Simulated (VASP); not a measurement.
Write the native input for VASP 6.6.1 that does the following.

- Task: relaxation of cell and atoms
- Functional: PBE
- Potentials or basis: VASP PAW PBE potentials, release 64 (Al, N, Ga_d)
- Cutoff: 600 eV
- k mesh: 7 × 4 × 2
- Occupations: gaussian, width 0.05 eV
- Spin: no spin polarisation
- Further INCAR settings: ALGO = Normal; EDIFF = 1e-07; IBRION = 2; EDIFFG = -0.02; NSW = 40; ISIF = 3

The structure of AlGaN2 (an interface model) lies in POSCAR:

```
AlGaN2
1.0
    3.1561577557      0.0000000000      0.0000000000
    0.0000000000      5.1129755643      0.0000000000
    0.0000000000      0.0000000000     10.9353623176
Al N Ga
4 8 4
Direct
    0.0000000000      0.0000000000      0.1622327527
    0.5000000000      0.0000000000      0.4055818818
    0.5000000000      0.5000000000      0.0811163764
    0.0000000000      0.5000000000      0.3244655055
    0.0000000000      0.6220000000      0.1622327527
    0.5000000000      0.6220000000      0.4055818818
    0.5000000000      0.1220000000      0.0811163764
    0.0000000000      0.1220000000      0.3244655055
    0.0000000000      0.6220000000      0.6577988388
    0.5000000000      0.6220000000      0.9144497097
    0.5000000000      0.1220000000      0.5722485485
    0.0000000000      0.1220000000      0.8288994194
    0.0000000000      0.0000000000      0.6577988388
    0.5000000000      0.0000000000      0.9144497097
    0.5000000000      0.5000000000      0.5722485485
    0.0000000000      0.5000000000      0.8288994194
```

The input as run:

INCAR

```
PREC     = Accurate       # precision mode
ENCUT    = 600            # plane-wave cutoff, eV
EDIFF    = 1E-7           # SCF threshold, eV
ISMEAR   = 0              # smearing method
SIGMA    = 0.05           # smearing width, eV
LREAL    = False          # projectors in reciprocal space
LASPH    = True           # aspherical terms in the spheres
NELM     = 80             # most SCF steps
ALGO     = Normal         # electronic algorithm
ISIF     = 3              # what is computed and relaxed
LWAVE    = False          # write WAVECAR
LCHARG   = False          # write CHGCAR
GGA      = PE             # functional
IBRION   = 2              # ionic algorithm
NSW      = 40             # ionic steps
EDIFFG   = -0.02          # ionic threshold
LATTICE_CONSTRAINTS= .FALSE. .FALSE. .TRUE.
KPAR     = 8
```

KPOINTS

```
regular mesh
0
Gamma
  7 4 2
```

Potentials or basis: VASP PAW PBE potentials, release 64 (Al, N, Ga_d).

The run is started by

```bash
$ cat potpaw_PBE.64/Al/POTCAR potpaw_PBE.64/N/POTCAR potpaw_PBE.64/Ga_d/POTCAR > POTCAR
$ mpirun -np 8 vasp_std > vasp.out
```

Results of the run:

* Relaxed volume: 11.12 Å³/atom
* Relaxed cell: a = 3.156 Å, b = 5.113 Å, c = 11.021 Å, α = 90.00°, β = 90.00°, γ = 90.00°
* Space group after relaxing (to 0.05 Å): Pmc2_1 (No. 26)
* Energy gained by relaxing: 5.9 meV/atom
* Ionic steps: 14
* Pressure after relaxing: 1.1 GPa
* Largest force after relaxing: 0.020 eV/Å
* Band gap on the k mesh: 2.63 eV, direct

It took 8.7 min on 8 MPI ranks on Intel(R) Xeon(R) Platinum 8559C (Emerald Rapids) (shared host), peak memory 0.55 GiB a rank.
